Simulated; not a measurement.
# SnO2: the cost of one run

Program: an electronic-structure code. Level of theory: DFT PBE+D3(BJ), scalar-relativistic, plane waves, PAW. These are calculated values, not measurements.

4 further runs of the same task are left out: 4 set aside as unsound or not needed.

**1. The structure to begin with**

The structure is monoclinic, space group Cm (No. 8). Conventional cell: a = 5.352 Å, b = 3.090 Å, c = 22.421 Å, α = 90.00°, β = 90.00°, γ = 90.00°. Sn (site symmetry m) has 6 O at 2.17 Å as nearest neighbours. Around O (site symmetry m) lie 3 Sn at 2.17 Å.

Structure file:

```cif
data_structure
_symmetry_space_group_name_H-M 'P 1'
_symmetry_Int_Tables_number 1
_cell_length_a 3.0899
_cell_length_b 3.0899
_cell_length_c 22.4215
_cell_angle_alpha 90.000
_cell_angle_beta 90.000
_cell_angle_gamma 120.000
_cell_volume 185.39
loop_
_atom_site_label
_atom_site_type_symbol
_atom_site_fract_x
_atom_site_fract_y
_atom_site_fract_z
_atom_site_occupancy
Sn1 Sn 0.00000 0.00000 0.25558 1
O1 O 0.33333 0.66667 0.31045 1
O2 O 0.33333 0.66667 0.20070 1
Sn2 Sn 0.88889 0.11111 0.46344 1
O3 O 0.22222 0.77778 0.51832 1
O4 O 0.22222 0.77778 0.40857 1
```

This is the geometry of the first run shown, built on a cell relaxed beforehand with the same method.

**2. Plan of the line**

Atoms count from 1 in the order of the input.

The upper layer of a bilayer is slid along a line and lifted, both layers rigid.

First coordinate, slide of the upper layer along the long diagonal of the hexagonal surface cell, from O6 above O2: 9 values from 0.00 to 4.76 Å, periodic. Second coordinate, distance between the facing planes of atoms: 6 values from 2.20 to 4.00 Å.

Nothing else is relaxed. Energies count from the two layers apart. Points are written as (first, second).

**3. Point (4.76 Å, 2.20 Å)**

The cell repeats along c, and a dipole correction in the vacuum removes the field between the copies.

File input.yaml:

```yaml
crystal:
  lattice:
    - [3.0899079912, 0.0, 0.0]
    - [-1.5449539956, 2.6759388157, 0.0]
    - [0.0, 0.0, 22.421462272]
  atoms:
    - { symbol: Sn, position: [0.0, 0.0, 0.2555750155] }
    - { symbol: O, position: [0.3333333333, 0.6666666667, 0.3104494725] }
    - { symbol: O, position: [0.3333333333, 0.6666666667, 0.2007005585] }
    - { symbol: Sn, position: [0.8888888889, -0.8888888889, 0.4634442026] }
    - { symbol: O, position: [1.2222222222, -0.2222222222, 0.5183186596] }
    - { symbol: O, position: [1.2222222222, -0.2222222222, 0.4085697456] }
basis:
  ecutwfc: 420
kpoints:
  mp_grid: { grid: [9, 9, 1] }
hamiltonian:
  xc: pbe
  pseudopotentials: { kind: paw, paw: { folder: soft_1 } }
  dispersion: d3bj
scf:
  occupations: { method: gaussian, width: 0.05 }
output:
  forces: true
  eigenvalues: true
efield:
  axis: 3
  dipole_correction: true
  ramp_width: 0.04
```

Command:

```
$ dft run input.yaml --threads 1 --pin off --max-ram 3072MiB --backend cpu --events-out ev --progress --plain --runs-dir out
```

**Question.** How long does this run take on 1 thread of Arm Neoverse V2, shared host, and how much memory does it need?

About 14 s, with a peak of 0.4 GiB.
